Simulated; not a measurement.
Computed with an electronic-structure code on PBE0-D4/def2-TZVP structures; ΔE is electronic, products minus reactants. CCSD(T)/CBS adds triple-zeta CCSD(T) − MP2 to the extrapolated MP2 energy (def2 sets, frozen cores). DFT in def2-TZVPP. B3LYP here is the variant with VWN-RPA as its local correlation; programs differ in this. Scalar relativity is left out up to krypton. One conformer a species, not always the lowest.

Reaction (formal exchange of groups at the Si–C bond): `OCCC[SiH3]` + `C[O][Zn][Cl]` → `[SiH3][O][Zn][Cl]` + `CCCCO`

`OCCC[SiH3]`:

Z-matrix (Å, degrees):
```
C
C 1 1.512
O 1 1.414 2 108.4
H 1 1.099 2 109.4 3 -121.1
H 1 1.100 2 110.0 3 121.0
C 2 1.527 1 113.7 3 -58.8
H 2 1.095 1 108.3 3 63.3
H 2 1.095 1 107.9 3 178.5
H 3 0.959 1 108.8 2 175.2
Si 6 1.878 2 115.7 1 -60.9
H 6 1.095 2 109.7 1 177.9
H 6 1.094 2 109.7 1 61.4
H 10 1.489 6 112.5 2 68.3
H 10 1.488 6 109.9 2 -171.5
H 10 1.491 6 110.4 2 -52.0
```

`C[O][Zn][Cl]`:

```xyz
7

C    -1.058   -0.337   -0.087
O     0.070    0.146   -0.766
Zn    1.630    0.549   -0.050
Cl    3.526    1.065    0.644
H    -1.861   -0.485   -0.817
H    -0.877   -1.302    0.404
H    -1.429    0.364    0.673
```

`[SiH3][O][Zn][Cl]`:

Cartesian coordinates in Å:
```
Si -0.602 -0.004 1.054
O 0.091 0.608 -0.283
Zn 0.973 0.193 -1.741
Cl 2.019 -0.213 -3.489
H 0.393 -0.725 1.899
H -1.687 -0.967 0.710
H -1.186 1.108 1.849
```

`CCCCO`:

```xyz
15

C     1.459   -0.460    1.510
C     0.400   -0.772    0.467
C    -0.212    0.476   -0.147
C    -1.259    0.164   -1.197
O    -1.874    1.317   -1.732
H     2.282    0.115    1.077
H     1.881   -1.372    1.939
H     1.041    0.131    2.330
H     0.837   -1.391   -0.326
H    -0.394   -1.377    0.919
H     0.583    1.084   -0.601
H    -0.669    1.095    0.633
H    -2.068   -0.423   -0.754
H    -0.816   -0.451   -1.994
H    -1.190    1.867   -2.123
```

CCSD(T)/CBS gives -184.0 kJ/mol.

Task: Another level gave -158.1 kJ/mol. Which?
A. B3LYP-D4/def2-TZVPP
B. PBE-D4/def2-TZVPP
C. HF/def2-TZVPP
D. MP2/def2-TZVPP

Result: B. PBE-D4 -158.1, B3LYP-D4 -172.5, MP2/def2-TZVPP -188.9, HF/def2-TZVPP -201.7 kJ/mol.

Largest T1 diagnostic among the species: 0.015.

In def2-TZVPP, CCSD(T) changes the Hartree–Fock value by +18.9 kJ/mol (the triples alone add +3.5 kJ/mol) and MP2 by +12.8 kJ/mol. From PBE to PBE0 (25 % exact exchange), in def2-TZVPP and without D4, ΔE moves by −10.9 kJ/mol. The D4 term adds +5.2 kJ/mol with B3LYP and +2.9 kJ/mol with PBE0; it sums over pairs of atoms, weighted by their polarisabilities, and B3LYP, whose exchange is more repulsive, gets the larger term.

CCSD(T)/CBS has its own doubt, a few kJ/mol, so smaller differences from it don't rank the levels.

Wall-clock times of runs on species here (7 to 15 atoms): PBE-D4/def2-TZVPP single point (4 runs), 1.5 to 3.3 s each; PBE0-D4/def2-TZVPP single point (4 runs), 3.1 to 3.9 s each; B3LYP-D4/def2-TZVPP single point (4 runs), 2.8 to 6.5 s each; PBE0-D4/def2-TZVP relaxation (4 runs), 23 to 40 s each; PBE0-D4/def2-TZVP vibrational analysis (3 runs), 68 s to 3.7 min each; CCSD(T)/def2-TZVPP single point (2 runs), 15 to 16 min each. They ran on 4 threads of various AMD EPYC and Arm Neoverse processors. The hosts were shared, so the times are rough. The program was a development build.
